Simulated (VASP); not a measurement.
Crystal: CeN.

```
Ce N
1.0
     0.00000    2.50550    2.50550
     2.50550    0.00000    2.50550
     2.50550    2.50550    0.00000
Ce N
1 1
Direct
  0.50000 0.50000 0.50000
  0.00000 0.00000 0.00000
```

The cell was built by a generator and isn't the measured one.

| Property | Result |
| --- | --- |
| Program | VASP 6.6.1 |
| Task | relaxation of cell and atoms |
| Functional | PBE |
| Potentials or basis | VASP PAW PBE potentials, release 64 (Ce, N) |
| Cutoff | 600 eV |
| k mesh | 7 × 7 × 7 |
| Occupations | fermi-dirac, width 0.05 eV |
| Spin | collinear spin, ferromagnetic start |
| Starting moments | [1.0, 0.0] μB |

At the start: pressure 3.9 GPa; volume 15.73 Å³/atom.

Question: How do energy, volume and symmetry change on relaxing?

Answer: Over 4 steps the energy falls by 4.5 meV/atom and the volume is 16.11 Å³/atom (+2.4 %); space group Fm-3m (No. 225, to 0.05 Å); moment 0.02 μB per cell.

The path:
```csv
step,energy change (eV),largest force (eV/Å),pressure (GPa),volume (Å³)
1,0.0000,0.0000,3.87,31.46
2,0.0048,0.0000,-4.08,33.22
3,-0.0089,0.0000,0.06,32.21
4,-0.0089,0.0000,-0.01,32.23
```

Final structure:
```
Ce N
1.0
     0.00000    2.52576    2.52576
     2.52576    0.00000    2.52576
     2.52576    2.52576    0.00000
Ce N
1 1
Direct
  0.50000 0.50000 0.50000
  0.00000 0.00000 0.00000
```

Caveat: the magnetic or orbital state may not be the lowest; without U or exact exchange the f levels are misplaced, which can close gaps and shift moments and volumes.

Timing: the PBE cell relaxation behind this (2 atoms in its input) took 4.3 min (wall time) on one MPI rank of Intel Xeon Platinum 8175M (Skylake/Cascade Lake). The command was `mpirun -np 1 vasp_std > vasp.out`. The host was shared, so the time is rough.
